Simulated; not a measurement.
**Relaxing BaSr2**

The calculation used DFT PBE, scalar-relativistic, plane waves, PAW. Cutoff 420 eV, Γ-centred k mesh, Gaussian smearing, no spin polarisation in the final step.

BaSr2 was placed on the sites of a reported MgGa2 cell (P6_3/mmc, No. 194), with Ba in place of Mg, Sr in place of Ga, at a guessed volume.

```xyz
6
Lattice="5.3557 0.0000 0.0000 -2.6779 4.6382 0.0000 0.0000 0.0000 8.6101" Properties=species:S:1:pos:R:3 pbc="T T T"
Ba    0.0000    0.0000    2.1525
Ba    0.0000    0.0000    6.4576
Sr    0.0000    3.0921    3.8745
Sr    2.6779    1.5461    8.1796
Sr    0.0000    3.0921    0.4305
Sr    2.6779    1.5461    4.7355
```

Steps on the 6×6×2 mesh (6 atoms). 11 of 11 steps are shown, and the free energy counts from the last. Trial steps that were taken back and renewals of the plane-wave basis can be among the rows.

```tsv
step	ΔF (meV/atom)	V (Å³/atom)	P (GPa)	largest force component (eV/Å)
1	851.3	35.65	10.73	0.478
2	567.5	40.35	7.01	0.451
3	361.0	44.92	4.52	0.369
4	209.3	49.17	2.75	0.285
5	102.2	52.74	1.47	0.201
6	34.4	55.48	0.47	0.084
7	20.3	57.10	-0.19	0.065
8	18.8	56.72	-0.05	0.020
9	2.5	56.72	0.31	0.020
10	0.0	58.32	0.02	0.001
11	0.0	58.32	0.02	0.001
```

A final relaxation ran on a 12×12×12 mesh. The relaxed crystal, P6/mmm (No. 191):

Space group P6/mmm (No. 191). a = 6.963 Å, b = 6.963 Å, c = 4.175 Å, α = 90.00°, β = 90.00°, γ = 120.00°
| atom | site | symmetry | x | y | z |
| --- | --- | --- | --- | --- | --- |
| Ba | 1b | 6/mmm | 0.0000 | 0.0000 | 0.5000 |
| Sr | 2c | -6m2 | 0.3333 | 0.6667 | 0.0000 |

```
Volume per atom          : 58.42 Å³
Density                  : 2.96 g/cm³
Energy over the elements : 0.05 eV/atom
Gap on the 12×12×12 mesh : 0 eV (a metal)
```

The zero of energy is the elements' standard structures at the same level; no fitted shifts are applied.

The final run used a 12×12×12 mesh on its 3-atom cell and 0.10 eV smearing. The k mesh leaves about 4 meV/atom of noise in metals.

A structure relaxed within its symmetry needn't be a true minimum.

Cost: 3 runs of about 4.3 core-minutes in all, on Arm Neoverse V1 (shared hosts).